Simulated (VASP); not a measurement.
CrF2:

```
Cr F
1.0
     3.03648    0.00000    0.00000
    -1.51824    2.62967    0.00000
     0.00000    0.00000    4.89848
Cr F
1 2
Direct
  0.00000 0.00000 0.00000
  0.33333 0.66667 0.25200
  0.66667 0.33333 0.74800
```

Measurements of this composition are mostly on another form, of space group No. 14.

| Item | Value |
| --- | --- |
| Program | VASP 6.6.1 |
| Task | relaxation of cell and atoms |
| Functional | PBE |
| Potentials or basis | VASP PAW PBE potentials, release 64 (Cr_pv, F) |
| Cutoff | 900 eV |
| k mesh | 7 × 7 × 5 |
| Occupations | fermi-dirac, width 0.05 eV |
| Spin | collinear spin, ferromagnetic start |
| Starting moments | [3.0, 0.0, 0.0] μB |

At the start: pressure 1.6 GPa; volume 13.04 Å³/atom.

Task: Where does the relaxation end?

Result: Over 17 steps the energy falls by 186.6 meV/atom and the volume is 15.27 Å³/atom (+17.2 %); space group P-3m1 (No. 164, to 0.05 Å); moment 4.00 μB per cell.

The path:
```
step  energy change (eV)  largest force (eV/Å)  pressure (GPa)  volume (Å³)
   1              0.0000                1.0329            1.61        39.11
   2             -0.2219                0.7647            2.15        39.81
   3             -0.5439                0.1392            0.19        41.37
   4             -0.5451                0.0836           -0.06        41.45
   5             -0.5451                0.1045            0.04        41.42
   6             -0.5468                0.0503            0.59        41.44
   7             -0.5473                0.0025            1.13        41.46
   8             -0.5480                0.0044            1.04        41.56
   9             -0.5498                0.0093            0.91        41.87
  10             -0.5527                0.0191            0.60        42.50
  11             -0.5556                0.0384            0.08        43.76
  12             -0.5559                0.0462           -0.14        44.34
  13             -0.5571                0.0493            0.04        44.56
  14             -0.5588                0.0592            0.51        45.22
  15             -0.5597                0.0050           -0.06        45.80
  16             -0.5597                0.0087           -0.10        45.84
  17             -0.5597                0.0068           -0.06        45.82
```

Final structure:
```cif
data_structure
_symmetry_space_group_name_H-M 'P 1'
_symmetry_Int_Tables_number 1
_cell_length_a 3.3641
_cell_length_b 3.3641
_cell_length_c 4.6754
_cell_angle_alpha 90.000
_cell_angle_beta 90.000
_cell_angle_gamma 120.000
_cell_volume 45.82
loop_
_atom_site_label
_atom_site_type_symbol
_atom_site_fract_x
_atom_site_fract_y
_atom_site_fract_z
_atom_site_occupancy
Cr1 Cr 0.00000 0.00000 0.00000 1
F1 F 0.33333 0.66667 0.18717 1
F2 F 0.66667 0.33333 0.81283 1
```

Caveat: the volume moved by over 15 % at a fixed basis, so the end points are rough; a cell with one magnetic atom can't hold antiferromagnetic order, which such compounds often take.

The PBE cell relaxation behind this (3 atoms in its input) took 25 min (wall time) on one MPI rank of AMD EPYC 7R43 (Zen 3). The command was `mpirun -np 1 vasp_std > vasp.out`. The host was shared with other jobs.
